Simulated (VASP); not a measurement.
# A VASP 6.6.1 single-point calculation on Mg2Ge

INCAR

```
ISIF = 2
PREC = Accurate
ISMEAR = -1
GGA = PE
NSW = 0
IMIX = 1
LCHARG = .FALSE.
AMIX = 0.4
LASPH = .TRUE.
NBANDS = 16
SIGMA = 0.02
IBRION = -1
EDIFF = 1E-7
LREAL = Auto
LWAVE = .FALSE.
NELM = 97
ENCUT = 520
```

KPOINTS

```
KPOINTS created by Atomic Simulation Environment
0
Gamma
8 8 8
0 0 0
```

POSCAR

```
Ge Mg
 1.0000000000000000
     0.0000000000000000    3.1831012374999998    3.2467632623000000
     3.1831012374999998    0.0000000000000000    3.2467632623000000
     3.1831012374999998    3.1831012374999998    0.0000000000000000
 Ge  Mg
   1   2
Cartesian
  0.0000000000000000  0.0000000000000000  0.0000000000000000
  1.5915506187499999  1.5915506187499999  1.6233816311500000
  4.7746518562499993  4.7746518562499993  4.8701448934500009
```

The recommended PBE PAW datasets give the neutral cell 18 valence electrons.

Command

```
mpirun -np 1 vasp_std
```

OSZICAR

```
N       E                     dE             d eps       ncg     rms          rms(c)
DAV:   1     0.865339569914E+02    0.86534E+02   -0.87219E+03  2024   0.182E+03
DAV:   2     0.295263818657E+01   -0.83581E+02   -0.80107E+02  2024   0.421E+02
DAV:   3    -0.849988404120E+01   -0.11453E+02   -0.11417E+02  2400   0.903E+01
DAV:   4    -0.882544684079E+01   -0.32556E+00   -0.32553E+00  2272   0.155E+01
DAV:   5    -0.883242433774E+01   -0.69775E-02   -0.69774E-02  2448   0.255E+00    0.323E+00
DAV:   6    -0.843250933857E+01    0.39991E+00   -0.45132E-01  2344   0.353E+00    0.168E+00
DAV:   7    -0.836863226497E+01    0.63877E-01   -0.11030E-01  2344   0.199E+00    0.997E-01
DAV:   8    -0.835631638534E+01    0.12316E-01   -0.12830E-02  2456   0.116E+00    0.598E-01
DAV:   9    -0.835378375427E+01    0.25326E-02   -0.30102E-03  2440   0.568E-01    0.368E-01
DAV:  10    -0.835337119541E+01    0.41256E-03   -0.73774E-04  2392   0.282E-01    0.230E-01
...
DAV:  15    -0.835349289850E+01   -0.13425E-04   -0.49064E-06  2056   0.152E-02    0.241E-02
DAV:  16    -0.835350004125E+01   -0.71428E-05   -0.23129E-06  2000   0.965E-03    0.156E-02
DAV:  17    -0.835350373865E+01   -0.36974E-05   -0.11188E-06  1984   0.626E-03    0.101E-02
DAV:  18    -0.835350561489E+01   -0.18762E-05   -0.55039E-07  2008   0.414E-03    0.662E-03
DAV:  19    -0.835350655205E+01   -0.93716E-06   -0.27404E-07  2032   0.278E-03    0.435E-03
DAV:  20    -0.835350701231E+01   -0.46027E-06   -0.13745E-07  1880   0.189E-03    0.288E-03
DAV:  21    -0.835350723398E+01   -0.22167E-06   -0.69301E-08  1816   0.130E-03    0.192E-03
DAV:  22    -0.835350733851E+01   -0.10453E-06   -0.35585E-08  1448   0.929E-04    0.128E-03
DAV:  23    -0.835350738640E+01   -0.47891E-07   -0.18616E-08  1312   0.688E-04
   1 F= -.83535074E+01 E0= -.83534629E+01  d E =-.889477E-04
```

From OUTCAR

```
k-points           NKPTS =     59   k-points in BZ     NKDIM =     59   number of bands    NBANDS=     16

   NELECT =      18.0000    total number of electrons

   dimension x,y,z NGX =    36 NGY =   36 NGZ =   36
   dimension x,y,z NGXF=    72 NGYF=   72 NGZF=   72

  energy-cutoff  :      520.00
  volume of cell :       65.79
      direct lattice vectors                 reciprocal lattice vectors
     0.000000000  3.183101237  3.246763262    -0.157079515  0.157079515  0.153999525
     3.183101237  0.000000000  3.246763262     0.157079515 -0.157079515  0.153999525
     3.183101237  3.183101237  0.000000000     0.157079515  0.157079515 -0.153999525

 k-points in reciprocal lattice and weights: KPOINTS created by Atomic Simulation Env
   0.00000000  0.00000000  0.00000000       0.002
   0.12500000 -0.00000000  0.00000000       0.016
   0.25000000 -0.00000000  0.00000000       0.016
   0.37500000 -0.00000000  0.00000000       0.016
   0.50000000 -0.00000000  0.00000000       0.008
   0.12500000  0.12500000  0.00000000       0.004
   0.25000000  0.12500000  0.00000000       0.016
   0.37500000  0.12500000  0.00000000       0.016
   ...

 E-fermi :   3.5375

 k-point     1 :       0.0000    0.0000    0.0000
  band No.  band energies     occupation
      1     -20.2427      2.00000
      2     -20.2427      2.00000
      3     -20.2391      2.00000
      4     -20.2261      2.00000
      5     -20.2219      2.00000
      6      -6.2395      2.00000
      7       3.3965      1.99827
      8       3.4881      1.84412
      9       3.4881      1.84410
     10       4.4295      0.00000
     11       6.2155      0.00000
     12       6.2155      0.00000
     13       6.3335      0.00000
     14       9.4088      0.00000
     15       9.4882      0.00000
     16       9.6679      0.00000

 k-point     2 :       0.1250   -0.0000    0.0000
  band No.  band energies     occupation
      1     -20.2426      2.00000
      2     -20.2425      2.00000
      3     -20.2390      2.00000
      4     -20.2261      2.00000
      5     -20.2218      2.00000
      6      -6.1117      2.00000
      7       2.1096      2.00000
      8       3.2644      2.00000
      9       3.3383      1.99991
     10       5.0486      0.00000
     11       6.4966      0.00000
     12       6.5368      0.00000
     13       6.7311      0.00000
     14       8.6333      0.00000
     15       8.8454      0.00000
     16       9.8873      0.00000

 k-point     3 :       0.2500   -0.0000    0.0000
  band No.  band energies     occupation
      1     -20.2425      2.00000
      2     -20.2422      2.00000
      3     -20.2387      2.00000
      4     -20.2260      2.00000
      5     -20.2218      2.00000
      6      -5.7548      2.00000
      7       0.4700      2.00000
      8       2.9636      2.00000
      9       3.0661      2.00000
     10       4.8045      0.00000
     11       6.6592      0.00000
     12       6.7215      0.00000
     13       8.1789      0.00000
     14       8.6965      0.00000
     15       8.7059      0.00000
     16       9.3188      0.00000

 ...

  Total        0.3041453      0.3041453     -0.4096134      0.0000000      0.0000000     -0.0000000
  in kB        7.4064512      7.4064512     -9.9747784      0.0000000      0.0000000     -0.0000000
  external PRESSURE =       1.6127080 kB  Pullay stress =       0.0000000 kB

 POSITION                                       TOTAL-FORCE (eV/Angst)
 -----------------------------------------------------------------------------------
      0.00000      0.00000      0.00000        -0.000000      0.000000     -0.000000
      1.59155      1.59155      1.62338         0.000000      0.000000     -0.000000
      4.77465      4.77465      4.87014        -0.000000     -0.000000      0.000000
 -----------------------------------------------------------------------------------
    total drift:                               -0.000000      0.000000      0.000000

  FREE ENERGIE OF THE ION-ELECTRON SYSTEM (eV)
  ---------------------------------------------------
  free  energy   TOTEN  =        -8.3535073864 eV

  energy  without entropy=       -8.3534184387  energy(sigma->0) =       -8.35346291
```

It converged. Results: gap between bands v and c on the k mesh 0.10 eV; least direct gap on the k mesh 0.94 eV; pressure 0.2 GPa. Band v is the last that the valence electrons fill when counted band by band, and c is the next.

On sound settings PBE gives a gap of 0.10 eV on its mesh and a pressure of 0.1 GPa for the intended cell.

The run took about 2.2 min on one core of a shared host (Intel Xeon Platinum 8488C) and held 0.21 GiB at most.
